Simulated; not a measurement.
Structures of Si3N: which is lowest?

Plane-wave DFT with scalar-relativistic PAW potentials, cutoff 420 eV, Γ-centred meshes chosen by cell and gap, Gaussian smearing with energies taken to zero width. Every cell was relaxed (cell and atoms) in a run of its own, within the symmetry of its start. Functional: PBE.

Relaxed structures (starts from databases or built by putting these elements on another compound's sites):
A. P6_3/mcm, 8 atoms in the computed cell, a = 4.651 Å, c = 5.199 Å; sites (symmetry × multiplicity) Si m2m × 6, N -3.m × 2; start: built
B. P6/mmm, 4 atoms in the computed cell, a = 4.583 Å, c = 3.381 Å; sites (symmetry × multiplicity) Si -6m2 × 2 + 6/mmm × 1, N 6/mmm × 1; start: built
C. Pm-3m, 4 atoms in the computed cell, a = 3.697 Å; sites (symmetry × multiplicity) Si 4/mm.m × 3, N m-3m × 1; start: built
D. R-3c, 8 atoms in the computed cell, a = 5.296 Å, c = 11.971 Å; sites (symmetry × multiplicity) Si .2 × 18, N -3. × 6; start: built
E. Fm-3m, 4 atoms in the computed cell, a = 5.831 Å; sites (symmetry × multiplicity) Si -43m × 8 + m-3m × 4, N m-3m × 4; start: built

Rank them by energy. Could pressure change the order?

| structure | group | E − E(lowest) (meV/atom) | V (Å³/atom) | gap on mesh (eV) |
| --- | --- | --- | --- | --- |
| D | R-3c | 0.0 | 12.12 | 0.00 |
| A | P6_3/mcm | 33 | 12.18 | 0.00 |
| B | P6/mmm | 379 | 15.37 | 0.00 |
| E | Fm-3m | 501 | 12.39 | 0.00 |
| C | Pm-3m | 534 | 12.63 | 0.00 |

D is lowest, 33 meV/atom under A. The lowest is also the densest of these, so pressure wouldn't bring one of the others in at first order. Other structures may lie lower than all of these, and vibrations aren't counted.

Spin polarisation was left out, and a magnetic state may lie lower.

Run times: 5 timed runs behind this (PBE cell relaxation; inputs of 4 to 8 atoms) needed 11 s to 1.8 min of wall time each (median 31 s), on one thread of Intel Xeon Platinum 8375C (Ice Lake). Launch command: `dft run input.yaml --threads 1 --pin off --max-ram 2560MiB --backend cpu --events-out ev --progress --plain --runs-dir out`. The hosts were shared, and the program was a development build.
